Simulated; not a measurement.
# What a trial cell of YPb₃ relaxes into

Method: DFT PBE, scalar-relativistic, plane waves, PAW. Cutoff 420 eV, Γ-centred k mesh, Gaussian smearing, no spin polarisation in the final step.

The start puts YPb₃ on the A15 structure type (Pm-3n, No. 223), with Y in place of Si, Pb in place of Cr, at a guessed volume.

```
CELL_PARAMETERS angstrom
6.11495 0.00000 0.00000
0.00000 6.11495 0.00000
0.00000 0.00000 6.11495
ATOMIC_POSITIONS crystal
Y 0.00000 0.00000 0.00000
Y 0.50000 0.50000 0.50000
Pb 0.00000 0.50000 0.25000
Pb 0.00000 0.50000 0.75000
Pb 0.25000 0.00000 0.50000
Pb 0.75000 0.00000 0.50000
Pb 0.50000 0.75000 0.00000
Pb 0.50000 0.25000 0.00000
```

Cell and atoms relax at zero pressure; the relaxation can't lower the symmetry of the start.

Energies over the elements count from the elements' standard structures at the same level, with no empirical corrections.

Describe the relaxed structure.

It keeps Pm-3n (No. 223). The result has the A15 structure. Conventional cell: a = 6.224 Å. Y has 12 Pb at 3.48 Å; Pb is coordinated by 2 Pb at 3.11 Å, 4 Y at 3.48 Å and 8 Pb at 3.81 Å.

Space group Pm-3n (No. 223). a = 6.224 Å, b = 6.224 Å, c = 6.224 Å, α = 90.00°, β = 90.00°, γ = 90.00°
```
atom site symmetry x y z
   Y    2a m-3.  0.0000  0.0000  0.0000
  Pb    6c     -4m.2  0.0000  0.5000  0.2500
```

What are its volume, energy, density and gap?

The volume per atom is 30.13 Å³. The density is 9.79 g/cm³. The energy over the elements is -0.15 eV/atom. The gap on the 6×6×6 mesh is 0 eV (a metal).

The final run used a 6×6×6 mesh on its 8-atom cell and 0.10 eV smearing. For metals, differences of a few meV/atom aren't resolved. Spin–orbit coupling is left out. Symmetry constrained the relaxation, so the result can be a saddle point. The steps took roughly 100 core-seconds in all.

Cost: 2 runs of about 1.6 core-minutes in all, on Intel Xeon Platinum 8375C (Ice Lake) (shared hosts).